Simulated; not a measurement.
2 distorted cells of Zn2Fe, built from a rock-salt lattice with a pair of atoms on one site. PBE, full-potential LAPW, scalar-relativistic, cores by Dirac's equation, point nuclei. Sampling: 2×2×2 (shift 0.5, 0.5, 0.5 mesh steps) mesh with 0.15 eV Fermi–Dirac smearing (a coarse mesh, not converged over the zone). For a metal, stress, forces and moments on so few k-points can be far from the converged ones. On this fcc-type cell the shift lowers the mesh's symmetry. Spin-restricted. So it leaves out the moments that atoms of Fe often carry.

(1) Rank the cells by free energy an atom on this mesh, lowest first.
A.
16.53 Å³ an atom
```yaml
crystal:
  lattice:
    - [-2.87192, 0.09502, 2.94608]
    - [-0.01802, 2.93858, 3.02309]
    - [-2.93731, 2.92697, 0.02964]
  atoms:
    - { symbol: Fe, position: [0.23855, 0.95940, 0.98182] }
    - { symbol: Zn, position: [0.69724, 0.37850, 0.31280] }
    - { symbol: Zn, position: [0.91174, 0.55340, 0.58630] }
```
B.
17.92 Å³ an atom
```yaml
crystal:
  lattice:
    - [-3.08939, 0.02473, 3.01609]
    - [-0.07184, 2.97373, 2.96898]
    - [-3.06908, 3.00053, 0.04503]
  atoms:
    - { symbol: Fe, position: [0.25492, 0.75105, 0.57550] }
    - { symbol: Zn, position: [0.65462, 0.15086, 0.97662] }
    - { symbol: Zn, position: [0.70342, 0.44803, 0.30165] }
```

Answers

(1) A (lowest), B (+0.63 eV an atom).
